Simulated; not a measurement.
**ScTe under several functionals and dispersion corrections (calculated)**

Starting cell:

```yaml
crystal:
  lattice:
    - [4.07284, 0.00000, 0.00000]
    - [-2.03642, 3.52718, 0.00000]
    - [0.00000, 0.00000, 6.89857]
  atoms:
    - { symbol: Sc, position: [0.00000, 0.00000, 0.00000] }
    - { symbol: Sc, position: [0.00000, 0.00000, 0.50000] }
    - { symbol: Te, position: [0.33333, 0.66667, 0.25000] }
    - { symbol: Te, position: [0.66667, 0.33333, 0.75000] }
```

Plane waves and PAW, scalar-relativistic (no spin–orbit coupling), 6×6×4 k-mesh. No spin polarisation. In the setting of the table the starting cell (space group P6_3/mmc) has 4.073 × 4.073 × 6.899 Å, angles 90.0 / 90.0 / 120.0°. Each functional was followed to zero pressure with shape and atoms relaxed, then fitted over four more volumes within ±4 % of it.

Question: Order the functionals by equilibrium volume, smallest first.
A. BLYP
B. PBEsol
C. LDA
D. BLYP + D3(BJ)
E. r2SCAN + rVV10

Answer: C (23.84 Å³/atom), D (24.34 Å³/atom), B (24.57 Å³/atom), E (25.30 Å³/atom), A (27.33 Å³/atom).

Question: What are the cells and stiffnesses?

Answer: 
```
    functional  V0 (Å³/atom)                                                  cell  B0 (GPa)  B′ from the pressures               gap on the mesh  cutoff (eV)
        PBEsol         24.57  4.062 × 4.062 × 6.880 Å, angles 90.0 / 90.0 / 120.0°        70                    4.2  zero (metallic on this mesh)          420
 BLYP + D3(BJ)         24.34  4.062 × 4.062 × 6.817 Å, angles 90.0 / 90.0 / 120.0°        72                    4.3  zero (metallic on this mesh)          420
          BLYP         27.33  4.265 × 4.265 × 6.937 Å, angles 90.0 / 90.0 / 120.0°        54                    4.5  zero (metallic on this mesh)          420
           LDA         23.84  4.019 × 4.019 × 6.817 Å, angles 90.0 / 90.0 / 120.0°        76                    4.3  zero (metallic on this mesh)          420
r2SCAN + rVV10         25.30  4.120 × 4.120 × 6.884 Å, angles 90.0 / 90.0 / 120.0°        69                    4.3  zero (metallic on this mesh)          500
```

The volumes span 14.7 %, from LDA to BLYP, and the stiffness falls as the cell grows. Adding D3(BJ) to BLYP pulls the cell in by 11.0 %.

Points behind the fit for PBEsol:

```
V (Å³/atom)  E − Emin (meV/atom)  P (GPa)
     23.593                 9.09     3.11
     24.085                 2.14     1.47
     24.576                 0.00     0.00
     25.068                 2.16    -1.34
     25.559                 8.19    -2.53
```

The choice of functional changes the shape of ScTe as well as its volume. Bare BLYP is the outlier, expanded mainly in the basal plane, and D3(BJ) shortens a from 4.265 to 4.062 Å but c only from 6.937 to 6.817 Å. The correction therefore does not close a van der Waals gap; it strengthens cohesion throughout a three-dimensional Sc–Te network. It probably compensates in part for BLYP's weak binding in metals, where its correlation misses the uniform-electron-gas limit. The match in a with PBEsol does not extend to c, so similar volumes do not imply the same description of the bonding.

The bulk modulus follows volume in every row, as expected when shorter polar-covalent Sc–Te contacts steepen the energy curve. The metallic result also fits simple electron counting: divalent Sc beside telluride keeps one 3d electron, leaving a partly filled d-derived band. Without a bare r2SCAN result, the share of rVV10 in that cell cannot be separated.

Timing: 30 of the runs behind this (inputs of 4 atoms) took 2.9 to 13 s of wall time each (median 4.2 s), on 4 threads of Arm Neoverse V1. For example: PBEsol fixed-volume relaxation (6 runs), 2.9 to 4.1 s each; LDA fixed-volume relaxation (6 runs), 4 to 4.5 s each; BLYP fixed-volume relaxation (6 runs), 4.2 to 6.1 s each. Launch command: `dft run input.yaml --threads 4 --pin off --max-ram 8192MiB --backend cpu --events-out ev --progress --plain --runs-dir out`. Each time covers all that its run computed. The hosts were shared with other jobs. The program was a development build.
